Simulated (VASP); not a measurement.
**Be2C in VASP 6.6.1, single-point calculation**

INCAR

```
GGA = PE
LASPH = .TRUE.
EDIFF = 1E-7
ISMEAR = -1
NSW = 0
PREC = Accurate
LWAVE = .FALSE.
NELM = 80
BMIX = 0.0001
IBRION = -1
LREAL = .FALSE.
LCHARG = .FALSE.
AMIX = 1.5
NBANDS = 11
ENCUT = 520
SIGMA = 0.02
IMIX = 1
ISIF = 2
```

KPOINTS

```
KPOINTS created by Atomic Simulation Environment
0
Gamma
10 10 10
0 0 0
```

POSCAR

```
C  Be
 1.0000000000000000
     0.0000000000000000    2.1604856385000000    2.1496832103000001
     2.1604856385000000    0.0000000000000000    2.1496832103000001
     2.1604856385000000    2.1604856385000000    0.0000000000000000
 C   Be
   1   2
Cartesian
  0.0000000000000000  0.0000000000000000  0.0000000000000000
  1.0802428192500000  1.0802428192500000  1.0748416051500000
  3.2407284577500004  3.2407284577500004  3.2245248154500001
```

The recommended PBE PAW datasets give the neutral cell 8 valence electrons.

Command

```
mpirun -np 1 vasp_std
```

**Question.** Predict the outcome of this run.

**Answer.** It didn't converge.

OSZICAR

```
N       E                     dE             d eps       ncg     rms          rms(c)
DAV:   1     0.394882414414E+01    0.39488E+01   -0.38786E+03  2244   0.666E+02
DAV:   2    -0.177871542470E+02   -0.21736E+02   -0.20431E+02  2948   0.122E+02
DAV:   3    -0.185672956370E+02   -0.78014E+00   -0.77661E+00  3005   0.179E+01
DAV:   4    -0.185709771645E+02   -0.36815E-02   -0.36805E-02  2576   0.143E+00
DAV:   5    -0.185709932984E+02   -0.16134E-04   -0.16133E-04  2884   0.877E-02    0.538E+00
DAV:   6    -0.232019941136E+02   -0.46310E+01   -0.51714E+01  2392   0.352E+01    0.121E+01
DAV:   7    -0.500806339959E+02   -0.26879E+02   -0.22251E+02  2347   0.709E+01    0.309E+01
DAV:   8    -0.178337573536E+03   -0.12826E+03   -0.18250E+03  2591   0.217E+02    0.523E+01
DAV:   9    -0.368495040006E+03   -0.19016E+03   -0.28790E+03  3776   0.164E+02    0.951E+01
DAV:  10    -0.853620781940E+03   -0.48513E+03   -0.88350E+03  2923   0.499E+02    0.128E+02
...
DAV:  72    -0.188099437439E+04   -0.31037E+03   -0.17256E+04  3075   0.734E+02    0.704E+02
DAV:  73    -0.157071496061E+04    0.31028E+03   -0.11721E+04  4209   0.334E+02    0.710E+02
DAV:  74    -0.188300502270E+04   -0.31229E+03   -0.17280E+04  3104   0.735E+02    0.713E+02
DAV:  75    -0.157247347606E+04    0.31053E+03   -0.11739E+04  4230   0.333E+02    0.712E+02
DAV:  76    -0.188559829086E+04   -0.31312E+03   -0.17298E+04  3105   0.735E+02    0.714E+02
DAV:  77    -0.157387186157E+04    0.31173E+03   -0.11680E+04  4248   0.335E+02    0.702E+02
DAV:  78    -0.187950265557E+04   -0.30563E+03   -0.17216E+04  3096   0.733E+02    0.696E+02
DAV:  79    -0.157028119415E+04    0.30922E+03   -0.11637E+04  4209   0.333E+02    0.708E+02
DAV:  80    -0.187458389231E+04   -0.30430E+03   -0.17172E+04  3099   0.731E+02
   1 F= -.18745839E+04 E0= -.18745835E+04  d E =-.732011E-03
```

Standard output (part)

```
POSCAR found type information on POSCAR C Be
 POSCAR found :  2 types and       3 ions
 LDA part: xc-table for (Slater+PW92), standard interpolation
 POSCAR, INCAR and KPOINTS ok, starting setup
 WAVECAR not read
 entering main loop
|     The electronic self-consistency was not achieved in the given           |
|     number of steps (NELM). The forces and other quantities evaluated       |
|     might not be reliable so examine the results carefully. If you find     |
|     spurious results, we suggest increasing NELM, if you were close to      |
|     convergence or switching to a different ALGO or adjusting the           |
|     density mixing parameters otherwise.                                    |
```

The fault: mixing far too strong.

Run time: the VASP run behind this (3 atoms in its input) lasted 68 s of wall time on one MPI rank of Intel Xeon Platinum 8488C. The host was shared with other jobs.
